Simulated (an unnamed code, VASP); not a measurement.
**Two plane-wave programs on WC**

File INCAR:

```
SYSTEM = WC
  PREC = Accurate
  ENCUT = 600
  EDIFF = 1E-7
  ISMEAR = -1
  SIGMA = 0.05
  LREAL = .False.
  LASPH = .True.
  NELM = 60
  ALGO = Normal
  ISIF = 3
  LWAVE = .False.
  LCHARG = .False.
  GGA = RP
  IBRION = 2
  NSW = 60
  EDIFFG = -0.01
```

KPOINTS

```
Automatic mesh
0
Gamma
  10 10 6
  0 0 0
```

POSCAR

```
WC
1.0
    1.6403461100     -2.1180379000      0.0000000000
    1.6403461100      2.1180379000      0.0000000000
    0.0000000000      0.0000000000      4.3094211000
W C
1 1
Direct
    0.5000000000      0.5000000000      0.5000000000
    0.0000000000      0.0000000000      0.0000000000
```

File input.yaml:

```yaml
crystal:
  lattice:
    - [1.64034611, -2.1180379, 0.0]
    - [1.64034611, 2.1180379, 0.0]
    - [0.0, 0.0, 4.3094211]
  atoms:
    - { symbol: W, position: [0.5, 0.5, 0.5] }
    - { symbol: C, position: [0.0, 0.0, 0.0] }
hamiltonian:
  xc: rpbe
  pseudopotentials: { kind: paw }
kpoints:
  mp_grid: { grid: [10, 10, 6] }
scf:
  occupations: { method: fermi_dirac, width: 0.05 }
output:
  forces: true
  stress: true
  eigenvalues: true
relax:
  f_tol: 0.01
  max_steps: 40
  cell: { stress_tol: 0.05 }
```

The cell was built by a generator and needn't be a form met in nature.

Alike in both runs: task relaxation of cell and atoms; functional RPBE; k mesh 10 × 10 × 6; occupations fermi-dirac, width 0.05 eV; no spin polarisation.

```csv
,VASP,unnamed code
version,VASP 6.6.1,unnamed code
potentials or method,"VASP PAW PBE potentials, release 64 (W_sv, C)",unnamed-code PAW
plane-wave cutoff (eV),600,420
valence electrons in the cell,18,18
```

The unnamed code gave:

| Item | Value |
| --- | --- |
| gap on the k mesh at the Fermi level, each at its own relaxed structure (eV) | none |
| relaxed volume (Å³/atom) | 12.07 |
| relaxed cell length with the largest relative difference (Å) | 3.083 |
| energy change over the relaxation (meV/atom) | -1914 |

Task: Estimate VASP's values.

Result: gap on the k mesh at the Fermi level, each at its own relaxed structure (eV): none; relaxed volume (Å³/atom): 12.03; relaxed cell length with the largest relative difference (Å): 3.071; energy change over the relaxation (meV/atom): -1903.

A gap of «none» marks a metal or a gap that the smearing closes.

Caveats: the volume moved by over 15 %; the PAW data sets were made with another functional, which shifts forces and pressure a little (VASP); the plane-wave basis is chosen anew once the cell has moved, so the energies of steps on either side of that aren't comparable (unnamed code); the PAW data sets come from PBE, with cores solved anew for the run's functional, which leaves a small shift of forces and pressure (unnamed code). The runs have no spin-orbit coupling, so splittings on W are missing.

Run times:

- unnamed code: 12 s of wall time on 2 threads of an AMD EPYC 9R45 (Zen 5), started by `dft run input.yaml --threads 2 --pin off --max-ram 5632MiB --backend cpu --events-out ev --progress --plain --runs-dir out`.

Each run was timed once on a shared host, so it is rough. The unnamed code's time covers its whole relaxation, of 21 steps. The unnamed code was a development build.
